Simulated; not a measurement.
# Structures of Cs3Ni: which is lowest?

Plane-wave DFT with scalar-relativistic PAW potentials, cutoff 420 eV, Γ-centred meshes chosen by cell and gap, Gaussian smearing with energies taken to zero width. Every cell was relaxed (cell and atoms) in a run of its own, within the symmetry of its start. Functional: PBE.

Relaxed structures (starts from databases or built by putting these elements on another compound's sites):
A. P6/mmm, 4 atoms in the computed cell, a = 6.605 Å, c = 6.952 Å; sites (symmetry × multiplicity) Cs -6m2 × 2 + 6/mmm × 1, Ni 6/mmm × 1; start: built
B. Pm-3n, 8 atoms in the computed cell, a = 7.623 Å; sites (symmetry × multiplicity) Cs -4m.2 × 6, Ni m-3. × 2; start: built

Q: Rank them by energy. Could pressure change the order?

A:
| structure | group | E − E(lowest) (meV/atom) | V (Å³/atom) | gap on mesh (eV) |
| --- | --- | --- | --- | --- |
| A | P6/mmm | 0.0 | 65.67 | 0.00 |
| B | Pm-3n | 119 | 55.36 | 0.00 |

A is lowest, 119 meV/atom under B. B is denser by 10.31 Å³/atom, so pressure favours it: ΔE/ΔV, with ΔE in eV and 1 eV/Å³ = 160.2 GPa, gives about 1.9 GPa for equal enthalpy if both cells were rigid, a rough figure since the two compress differently. Other structures may lie lower than all of these, and vibrations aren't counted.

Spin-orbit coupling is left out, which matters for the bands of heavy elements. Spin polarisation was left out, and a magnetic state may lie lower.

Time and hardware: of two timed runs behind this (PBE cell relaxation; inputs of 4 to 8 atoms), the shorter took 2.3 min of wall time and the longer 3.6 min, on one thread of Arm Neoverse V1. Launch command: `dft run input.yaml --threads 1 --pin off --max-ram 2560MiB --backend cpu --events-out ev --progress --plain --runs-dir out`. The hosts were shared, so the times are rough. The program was a development build.
